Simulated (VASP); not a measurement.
# SnF under changes of volume

One of the cells (20.899 Å³/atom); the others are scaled copies at fixed shape and fractional positions:

```
CELL_PARAMETERS angstrom
1.66491 0.96124 4.35294
-1.66491 0.96124 4.35294
0.00000 -1.92248 4.35294
ATOMIC_POSITIONS crystal
Sn 0.95692 0.95692 0.95692
F 0.79432 0.79432 0.79432
```

The cell was built by a generator and needn't be a form met in nature.

| Property | Result |
| --- | --- |
| Program | VASP 6.6.1 |
| Functional | PBE |
| Potentials or basis | VASP PAW PBE potentials, release 64 (Sn_d, F) |
| Cutoff | 520 eV |
| k mesh | 9 × 9 × 9 |
| Occupations | fermi-dirac, width 0.05 eV |
| Spin | no spin polarisation |

| volume (Å³/atom) | energy over the lowest point (meV/atom) | pressure (GPa) | largest force (eV/Å) |
| --- | --- | --- | --- |
| 19.260 | 12.20 | 3.6 | 0.475 |
| 19.670 | ? | ? | ? |
| 20.080 | 0.00 | 0.8 | 0.184 |
| 20.899 | 0.62 | -1.4 | 0.064 |
| 21.309 | 4.91 | -2.3 | 0.173 |
| 21.719 | 11.46 | -3.2 | 0.275 |

What does the run at 19.670 Å³/atom give?

Energy over the lowest point 4.30 meV/atom; pressure 2.2 GPa; largest force 0.323 eV/Å.

Worked out: A Birch-Murnaghan fit of order 3 (a polynomial in V^(-2/3)) to the other rows has its minimum at 20.44 Å³/atom with B0 = V·E''(V) = 56 GPa and B' = 4.7 at fixed shape and positions, which overstates the stiffness. It gives 4.31 meV/atom at 19.670 Å³/atom, against the run's 4.30, and -dE/dV = 2.4 GPa, against 2.2.

Energies are extrapolated to zero smearing.

Caveats: an odd number of electrons without spin polarisation forces a metal; a magnetic or distorted state may lie lower.

Cost: 6 timed runs behind this (PBE equation of state; inputs of 2 atoms) took 50 to 86 s of wall time each (median 74 s), on one MPI rank of Intel Xeon Platinum 8488C (Sapphire Rapids). Launch command: `mpirun -np 1 vasp_std > vasp.out`. The hosts were shared with other jobs, which can slow a run.
